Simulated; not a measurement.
Formation energy of HBr

```yaml
crystal:
  lattice:
    - [3.78681, -2.85676, 0.00000]
    - [3.78681, 2.85676, 0.00000]
    - [0.00000, 0.00000, 5.49290]
  atoms:
    - { symbol: H, position: [0.94831, 0.05169, 0.18554] }
    - { symbol: H, position: [0.05169, 0.94831, 0.68554] }
    - { symbol: Br, position: [0.77002, 0.22998, 0.99346] }
    - { symbol: Br, position: [0.22998, 0.77002, 0.49346] }
```

The cell comes from a relaxation on PAW files under the same functional, begun from a database entry that needn't be the ground state.

Computed with an electronic-structure code; functional PBE, scalar-relativistic. Settings: a Γ-centred 6×6×5 k mesh, Fermi–Dirac smearing of 0.02 eV, no spin polarisation. Methods: LAPW: all electrons, basis error target 0.5 meV/atom; PAW: frozen-core files, cutoff 420 eV; crystal datasets: all electrons, by PAW datasets that the program makes for each cell.

The elements are taken as Br solid Br2, H H2 gas, each relaxed on PAW files under the same functional and computed by the same method as the compound; zero-point and thermal terms are left out. PBE lacks dispersion, which leaves layered or molecular solids underbound, be they references or the compound itself.

The relaxed volume lies +27 % from the database entry's, so this cell isn't the real material's; missing dispersion or a faulty entry can cause that.

**Question.** Give the formation energy by each method, with the residual pressure at this cell and the LAPW gap.

**Answer.** 

```
          method  ΔE(formation) (eV/atom)  P at this cell (GPa)  gap (eV)
            LAPW                   -0.256                  0.00      4.97
             PAW                   -0.256                  0.01         –
crystal datasets                   -0.256                  0.00         –
```

**Question.** Give the LAPW value for one formula unit in kJ/mol.

**Answer.** -0.256 eV/atom × 2 atoms × 96.485 kJ/(mol·eV) = -49.4 kJ/mol, at zero temperature and without zero-point motion.

Run times: 3 timed runs behind this (inputs of 4 atoms) took 6.5 s to 4.6 min of wall time each, on one thread of Arm Neoverse V2. Launch command: `dft run input.yaml --threads 1 --pin off --max-ram 3072MiB --backend cpu --events-out ev --progress --plain --runs-dir out`. The hosts were shared, so the times are rough. The program was a development build.
